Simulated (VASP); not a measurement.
# BeSe in VASP: relaxing the cell with several functionals

Aim: the equilibrium cell of BeSe built on the zincblende prototype with PBE, PBEsol and LDA.

Program: VASP 6.6.1. PAW datasets, plane waves, zero pressure. Computed at 0 K without zero-point motion; spin polarisation is off.

### Step 1. The structure to begin with

The symmetry is F-43m (No. 216, cubic); a = 4.785 Å in the conventional setting, 13.69 Å³ an atom. Be has 4 Se at 2.07 Å; Se has 4 Be at 2.07 Å.

Coordinates:

```cif
data_structure
_symmetry_space_group_name_H-M 'F-43m'
_symmetry_Int_Tables_number 216
_cell_length_a 4.7846
_cell_length_b 4.7846
_cell_length_c 4.7846
_cell_angle_alpha 90.000
_cell_angle_beta 90.000
_cell_angle_gamma 90.000
_cell_volume 109.53
loop_
_atom_site_label
_atom_site_type_symbol
_atom_site_symmetry_multiplicity
_atom_site_Wyckoff_symbol
_atom_site_fract_x
_atom_site_fract_y
_atom_site_fract_z
_atom_site_occupancy
Be1 Be 4 a 0.00000 0.00000 0.00000 1
Se1 Se 4 d 0.25000 0.25000 0.75000 1
```

### Step 2. Relaxation with PBE

Input file INCAR:

```
ENCUT = 600.000000
SIGMA = 0.020000
EDIFF = 1.00e-07
EDIFFG = -5.00e-03
GGA = PE
PREC = Accurate
IBRION = 2
ISIF = 3
ISMEAR = -1
NBANDS = 11
NELM = 120
NSW = 40
LASPH = .TRUE.
LCHARG = .FALSE.
LWAVE = .FALSE.
LREAL = .FALSE.
```

Input file KPOINTS:

```
KPOINTS created by Atomic Simulation Environment
0
Gamma
8 8 8
0 0 0
```

Input file POSCAR:

```
Be Se
 1.0000000000000000
     0.0000000000000000    2.3923085754000000    2.3923085754000000
     2.3923085754000000    0.0000000000000000    2.3923085754000000
     2.3923085754000000    2.3923085754000000    0.0000000000000000
 Be  Se
   1   1
Cartesian
  0.0000000000000000  0.0000000000000000  0.0000000000000000
  1.1961542877000000  1.1961542877000000  1.1961542877000000
```

The run uses the recommended PBE PAW datasets (8 valence electrons a neutral cell).

On the command line:

```sh
$ mpirun -np 1 vasp_std
```

The first run moved the cell so far that it was started again from its end, on a fresh basis. The second run's POSCAR:

```
Be Se
 1.0000000000000000
     0.0000000000000000    2.5907229911138185    2.5907229911138185
     2.5907229911138185    0.0000000000000000    2.5907229911138185
     2.5907229911138185    2.5907229911138185    0.0000000000000000
 Be  Se
   1   1
Cartesian
  0.0000000000000000  0.0000000000000000  0.0000000000000000
  1.2953614955569093  1.2953614955569093  1.2953614955569093
```

The files below are the second run's.

Standard output, without the iteration lines:

```text
POSCAR found type information on POSCAR BeSe
 POSCAR found :  2 types and       2 ions
 LDA part: xc-table for (Slater+PW92), standard interpolation
 POSCAR, INCAR and KPOINTS ok, starting setup
 FFT: planning ... GRIDC
 FFT: planning ... GRID_SOFT
 FFT: planning ... GRID
 WAVECAR not read
 WARNING: random wavefunctions but no delay for mixing, default for NELMDL
 entering main loop
 curvature:   0.00 expect dE= 0.000E+00 dE for cont linesearch  0.000E+00
 search vector abs. value=  0.184E-05
 reached required accuracy - stopping structural energy minimisation
```

OSZICAR:

```text
N       E                     dE             d eps       ncg     rms          rms(c)
DAV:   1     0.224407756066E+02    0.22441E+02   -0.38611E+03   638   0.677E+02
DAV:   2    -0.763961680086E+01   -0.30080E+02   -0.28663E+02   840   0.112E+02
DAV:   3    -0.896222793703E+01   -0.13226E+01   -0.13204E+01   827   0.243E+01
DAV:   4    -0.896810384143E+01   -0.58759E-02   -0.58754E-02   790   0.185E+00
DAV:   5    -0.896811991203E+01   -0.16071E-04   -0.16070E-04   800   0.924E-02    0.329E+00
DAV:   6    -0.888782088986E+01    0.80299E-01   -0.45181E-02   741   0.110E+00    0.205E+00
DAV:   7    -0.885798056294E+01    0.29840E-01   -0.84120E-02   783   0.151E+00    0.242E-01
DAV:   8    -0.885903363571E+01   -0.10531E-02   -0.22985E-03   716   0.274E-01    0.656E-02
DAV:   9    -0.885924819466E+01   -0.21456E-03   -0.25291E-04   818   0.102E-01    0.311E-02
DAV:  10    -0.885925522733E+01   -0.70327E-05   -0.14423E-05   746   0.194E-02    0.772E-03
DAV:  11    -0.885926144675E+01   -0.62194E-05   -0.85060E-06   739   0.169E-02    0.224E-03
DAV:  12    -0.885926150281E+01   -0.56055E-07   -0.26880E-07   790   0.317E-03
   1 F= -.88592615E+01 E0= -.88592615E+01  d E =-.885926E+01
```

From OUTCAR:

```text
k-points           NKPTS =     29   k-points in BZ     NKDIM =     29   number of bands    NBANDS=     11

   NELECT =       8.0000    total number of electrons

   dimension x,y,z NGX =    30 NGY =   30 NGZ =   30
   dimension x,y,z NGXF=    60 NGYF=   60 NGZF=   60

  energy-cutoff  :      600.00
  volume of cell :       34.78
      direct lattice vectors                 reciprocal lattice vectors
     0.000000000  2.590722991  2.590722991    -0.192996319  0.192996319  0.192996319
     2.590722991  0.000000000  2.590722991     0.192996319 -0.192996319  0.192996319
     2.590722991  2.590722991  0.000000000     0.192996319  0.192996319 -0.192996319

 k-points in reciprocal lattice and weights: KPOINTS created by Atomic Simulation Env
   0.00000000  0.00000000  0.00000000       0.002
   0.12500000  0.00000000  0.00000000       0.016
   0.25000000  0.00000000  0.00000000       0.016
   0.37500000  0.00000000  0.00000000       0.016
   0.50000000  0.00000000  0.00000000       0.008
   0.12500000  0.12500000  0.00000000       0.012
   0.25000000  0.12500000  0.00000000       0.047
   0.37500000  0.12500000  0.00000000       0.047
[... 21 more k-points ...]

 E-fermi :   3.5528

 k-point     1 :       0.0000    0.0000    0.0000
  band No.  band energies     occupation
      1     -10.5057      2.00000
      2       3.1550      2.00000
      3       3.1550      2.00000
      4       3.1550      2.00000
      5       7.3614      0.00000
      6       8.1668      0.00000
      7       8.1668      0.00000
      8       8.1668      0.00000
      9      15.0651      0.00000
     10      15.6063      0.00000
     11      15.6063      0.00000

 k-point     2 :       0.1250    0.0000    0.0000
  band No.  band energies     occupation
      1     -10.3573      2.00000
      2       1.8682      2.00000
      3       2.9515      2.00000
      4       2.9515      2.00000
      5       7.6426      0.00000
      6       8.5058      0.00000
      7       8.5058      0.00000
      8       9.1963      0.00000
      9      14.6978      0.00000
     10      14.6978      0.00000
     11      15.2609      0.00000

 k-point     3 :       0.2500    0.0000    0.0000
  band No.  band energies     occupation
      1      -9.9547      2.00000
      2      -0.1744      2.00000
      3       2.5497      2.00000
      4       2.5497      2.00000
      5       7.5668      0.00000
      6       9.0423      0.00000
      7       9.0423      0.00000
      8      11.3470      0.00000
      9      14.3818      0.00000
     10      14.3818      0.00000
     11      15.1356      0.00000

 k-point     4 :       0.3750    0.0000    0.0000
  band No.  band energies     occupation
      1      -9.4613      2.00000
      2      -1.7828      2.00000
      3       2.2278      2.00000
      4       2.2278      2.00000
      5       7.4556      0.00000
      6       9.1627      0.00000
      7       9.1627      0.00000
      8      12.8301      0.00000
      9      15.4071      0.00000
     10      15.6091      0.00000
     11      15.6091      0.00000

 k-point     5 :       0.5000    0.0000    0.0000
  band No.  band energies     occupation
      1      -9.2155      2.00000
      2      -2.4142      2.00000
      3       2.1104      2.00000
      4       2.1104      2.00000
      5       7.4108      0.00000
      6       9.1186      0.00000
      7       9.1186      0.00000
      8      13.1024      0.00000
      9      16.5199      0.00000
     10      17.3175      0.00000
     11      17.3175      0.00000

 k-point     6 :       0.1250    0.1250    0.0000
  band No.  band energies     occupation
      1     -10.3078      2.00000
      2       2.0476      2.00000
      3       2.5656      2.00000
      4       2.5656      2.00000
      5       7.6277      0.00000
      6       8.7211      0.00000
      7       9.0973      0.00000
      8       9.0973      0.00000
      9      13.2794      0.00000
     10      15.8035      0.00000
     11      15.9271      0.00000

[... the tables of k-points 7 to 29 left out ...]

  Total        0.0050433      0.0050433      0.0050433     -0.0000000     -0.0000000     -0.0000000
  in kB        0.2323430      0.2323430      0.2323430     -0.0000000     -0.0000000     -0.0000000
  external PRESSURE =       0.2323430 kB  Pullay stress =       0.0000000 kB

 POSITION                                       TOTAL-FORCE (eV/Angst)
 -----------------------------------------------------------------------------------
      0.00000      0.00000      0.00000        -0.000000     -0.000000     -0.000000
      1.29536      1.29536      1.29536         0.000000      0.000000      0.000000
 -----------------------------------------------------------------------------------
    total drift:                                0.000000      0.000000      0.000000

  FREE ENERGIE OF THE ION-ELECTRON SYSTEM (eV)
  ---------------------------------------------------
  free  energy   TOTEN  =        -8.8592615028 eV

  energy  without entropy=       -8.8592615028  energy(sigma->0) =       -8.85926150
```

CONTCAR

```
Be Se
   1.00000000000000
     0.0000000000000000    2.5907229911138185    2.5907229911138185
     2.5907229911138185    0.0000000000000000    2.5907229911138185
     2.5907229911138185    2.5907229911138185    0.0000000000000000
  Be              Se
     1     1
Direct
     0.0000000000000000    0.0000000000000000    0.0000000000000000
     0.2500000000000000    0.2500000000000000    0.2500000000000000

  0.00000000E+00  0.00000000E+00  0.00000000E+00
  0.00000000E+00  0.00000000E+00  0.00000000E+00
```

Run time: 14 s. Hardware: 1 MPI rank of Intel Xeon Platinum 8488C, shared host; peak memory 0.17 GiB.

|  | before | after | change |
| --- | --- | --- | --- |
| a (Å) | 4.785 | 5.181 | +8.29 % |
| volume (Å³/atom) | 13.692 | 17.389 | +27.00 % |
| shortest distance (Å) | 2.072 | 2.244 | +8.29 % |
| space group | F-43m | F-43m | same |

### Step 3. Relaxing with PBEsol

This run has another start. The cell comes from an earlier relaxation with PBE in another program.

INCAR, as its differences from that of step 2:

```diff
@@ -4,3 +4,3 @@
 EDIFFG = -5.00e-03
-GGA = PE
+GGA = PS
 PREC = Accurate
```

KPOINTS is that of step 2.

Input file POSCAR:

```
Be Se
 1.0000000000000000
     0.0000000000000000    2.5889072756181974    2.5889072756181974
     2.5889072756181974    0.0000000000000000    2.5889072756181974
     2.5889072756181974    2.5889072756181974    0.0000000000000000
 Be  Se
   1   1
Cartesian
  0.0000000000000000 -0.0000000000000000 -0.0000000000000000
  1.2944536378090987  1.2944536378090987  1.2944536378090987
```

On the command line:

```sh
$ mpirun -np 1 vasp_std
```

The first run moved the cell so far that it was started again from its end, on a fresh basis. The second run's POSCAR:

```
Be Se
 1.0000000000000000
     0.0000000000000000    2.5675907995730212    2.5675907995730212
     2.5675907995730212    0.0000000000000000    2.5675907995730212
     2.5675907995730212    2.5675907995730212    0.0000000000000000
 Be  Se
   1   1
Cartesian
  0.0000000000000000  0.0000000000000000  0.0000000000000000
  1.2837953997865106  1.2837953997865106  1.2837953997865106
```

The files below are the second run's.

Printed to the terminal (iteration lines stand in OSZICAR):

```text
POSCAR found type information on POSCAR BeSe
 POSCAR found :  2 types and       2 ions
 -----------------------------------------------------------------------------
|                                                                             |
|                                                                             |
|     You enforced a specific xc type in the INCAR file but a different       |
|     I HOPE YOU KNOW WHAT YOU ARE DOING!                                     |
|                                                                             |
 -----------------------------------------------------------------------------

 LDA part: xc-table for (Slater+PW92), standard interpolation
 POSCAR, INCAR and KPOINTS ok, starting setup
 FFT: planning ... GRIDC
 FFT: planning ... GRID_SOFT
 FFT: planning ... GRID
 WAVECAR not read
 WARNING: random wavefunctions but no delay for mixing, default for NELMDL
 entering main loop
 curvature:   0.00 expect dE= 0.000E+00 dE for cont linesearch  0.000E+00
 search vector abs. value=  0.119E-06
 reached required accuracy - stopping structural energy minimisation
```

OSZICAR:

```text
N       E                     dE             d eps       ncg     rms          rms(c)
DAV:   1     0.232307700099E+02    0.23231E+02   -0.38986E+03   638   0.684E+02
DAV:   2    -0.820269227497E+01   -0.31433E+02   -0.30030E+02   871   0.118E+02
DAV:   3    -0.958368125477E+01   -0.13810E+01   -0.13783E+01   829   0.246E+01
DAV:   4    -0.959029620885E+01   -0.66150E-02   -0.66146E-02   772   0.188E+00
DAV:   5    -0.959031629061E+01   -0.20082E-04   -0.20082E-04   817   0.104E-01    0.336E+00
DAV:   6    -0.949062605590E+01    0.99690E-01   -0.51391E-02   732   0.110E+00    0.206E+00
DAV:   7    -0.944908190650E+01    0.41544E-01   -0.86778E-02   776   0.145E+00    0.235E-01
DAV:   8    -0.944956508930E+01   -0.48318E-03   -0.21245E-03   713   0.269E-01    0.708E-02
DAV:   9    -0.944966184556E+01   -0.96756E-04   -0.13194E-04   808   0.775E-02    0.319E-02
DAV:  10    -0.944966084521E+01    0.10003E-05   -0.76620E-06   745   0.128E-02    0.120E-02
DAV:  11    -0.944966367219E+01   -0.28270E-05   -0.31579E-06   748   0.108E-02    0.318E-03
DAV:  12    -0.944966369765E+01   -0.25460E-07   -0.83357E-08   814   0.199E-03
   1 F= -.94496637E+01 E0= -.94496637E+01  d E =-.944966E+01
```

OUTCAR, selected sections:

```text
k-points           NKPTS =     29   k-points in BZ     NKDIM =     29   number of bands    NBANDS=     11

   NELECT =       8.0000    total number of electrons

   dimension x,y,z NGX =    30 NGY =   30 NGZ =   30
   dimension x,y,z NGXF=    60 NGYF=   60 NGZF=   60

  energy-cutoff  :      600.00
  volume of cell :       33.85
      direct lattice vectors                 reciprocal lattice vectors
     0.000000000  2.567590800  2.567590800    -0.194735080  0.194735080  0.194735080
     2.567590800  0.000000000  2.567590800     0.194735080 -0.194735080  0.194735080
     2.567590800  2.567590800  0.000000000     0.194735080  0.194735080 -0.194735080

 k-points in reciprocal lattice and weights: KPOINTS created by Atomic Simulation Env
   0.00000000  0.00000000  0.00000000       0.002
   0.12500000  0.00000000  0.00000000       0.016
   0.25000000  0.00000000  0.00000000       0.016
   0.37500000  0.00000000  0.00000000       0.016
   0.50000000  0.00000000  0.00000000       0.008
   0.12500000  0.12500000  0.00000000       0.012
   0.25000000  0.12500000  0.00000000       0.047
   0.37500000  0.12500000  0.00000000       0.047
[... 21 more k-points ...]

 E-fermi :   3.7795

 k-point     1 :       0.0000    0.0000    0.0000
  band No.  band energies     occupation
      1     -10.5310      2.00000
      2       3.3330      2.00000
      3       3.3330      2.00000
      4       3.3330      2.00000
      5       7.5945      0.00000
      6       8.3082      0.00000
      7       8.3082      0.00000
      8       8.3082      0.00000
      9      15.2481      0.00000
     10      15.8366      0.00000
     11      15.8366      0.00000

 k-point     2 :       0.1250    0.0000    0.0000
  band No.  band energies     occupation
      1     -10.3755      2.00000
      2       1.9932      2.00000
      3       3.1187      2.00000
      4       3.1187      2.00000
      5       7.8238      0.00000
      6       8.6610      0.00000
      7       8.6610      0.00000
      8       9.4407      0.00000
      9      14.8576      0.00000
     10      14.8576      0.00000
     11      15.3988      0.00000

 k-point     3 :       0.2500    0.0000    0.0000
  band No.  band energies     occupation
      1      -9.9517      2.00000
      2      -0.1250      2.00000
      3       2.6992      2.00000
      4       2.6992      2.00000
      5       7.7491      0.00000
      6       9.2045      0.00000
      7       9.2045      0.00000
      8      11.6173      0.00000
      9      14.5326      0.00000
     10      14.5326      0.00000
     11      15.2296      0.00000

 k-point     4 :       0.3750    0.0000    0.0000
  band No.  band energies     occupation
      1      -9.4274      2.00000
      2      -1.7981      2.00000
      3       2.3657      2.00000
      4       2.3657      2.00000
      5       7.6490      0.00000
      6       9.3012      0.00000
      7       9.3012      0.00000
      8      12.9619      0.00000
      9      15.6262      0.00000
     10      15.8177      0.00000
     11      15.8177      0.00000

 k-point     5 :       0.5000    0.0000    0.0000
  band No.  band energies     occupation
      1      -9.1631      2.00000
      2      -2.4592      2.00000
      3       2.2446      2.00000
      4       2.2446      2.00000
      5       7.6086      0.00000
      6       9.2442      0.00000
      7       9.2442      0.00000
      8      13.1570      0.00000
      9      16.7522      0.00000
     10      17.5969      0.00000
     11      17.5969      0.00000

 k-point     6 :       0.1250    0.1250    0.0000
  band No.  band energies     occupation
      1     -10.3236      2.00000
      2       2.1939      2.00000
      3       2.7091      2.00000
      4       2.7091      2.00000
      5       7.7388      0.00000
      6       9.0041      0.00000
      7       9.2807      0.00000
      8       9.2807      0.00000
      9      13.3664      0.00000
     10      16.0152      0.00000
     11      16.1640      0.00000

[... the tables of k-points 7 to 29 left out ...]

  Total        0.0012831      0.0012831      0.0012831     -0.0000000      0.0000000     -0.0000000
  in kB        0.0607250      0.0607250      0.0607250     -0.0000000      0.0000000     -0.0000000
  external PRESSURE =       0.0607250 kB  Pullay stress =       0.0000000 kB

 POSITION                                       TOTAL-FORCE (eV/Angst)
 -----------------------------------------------------------------------------------
      0.00000      0.00000      0.00000         0.000000      0.000000      0.000000
      1.28380      1.28380      1.28380        -0.000000     -0.000000     -0.000000
 -----------------------------------------------------------------------------------
    total drift:                                0.000000      0.000000      0.000000

  FREE ENERGIE OF THE ION-ELECTRON SYSTEM (eV)
  ---------------------------------------------------
  free  energy   TOTEN  =        -9.4496636976 eV

  energy  without entropy=       -9.4496636976  energy(sigma->0) =       -9.44966370
```

CONTCAR

```
Be Se
   1.00000000000000
     0.0000000000000000    2.5675907995730212    2.5675907995730212
     2.5675907995730212    0.0000000000000000    2.5675907995730212
     2.5675907995730212    2.5675907995730212    0.0000000000000000
  Be              Se
     1     1
Direct
     0.0000000000000000    0.0000000000000000    0.0000000000000000
     0.2500000000000000    0.2500000000000000    0.2500000000000000

  0.00000000E+00  0.00000000E+00  0.00000000E+00
  0.00000000E+00  0.00000000E+00  0.00000000E+00
```

It took 15 s on 1 MPI rank of Intel Xeon Platinum 8488C, shared host; peak memory 0.17 GiB.

|  | before | after | change |
| --- | --- | --- | --- |
| a (Å) | 5.178 | 5.135 | -0.82 % |
| volume (Å³/atom) | 17.352 | 16.927 | -2.45 % |
| shortest distance (Å) | 2.242 | 2.224 | -0.82 % |
| space group | F-43m | F-43m | same |

(Part 1 of 2 ends here.)
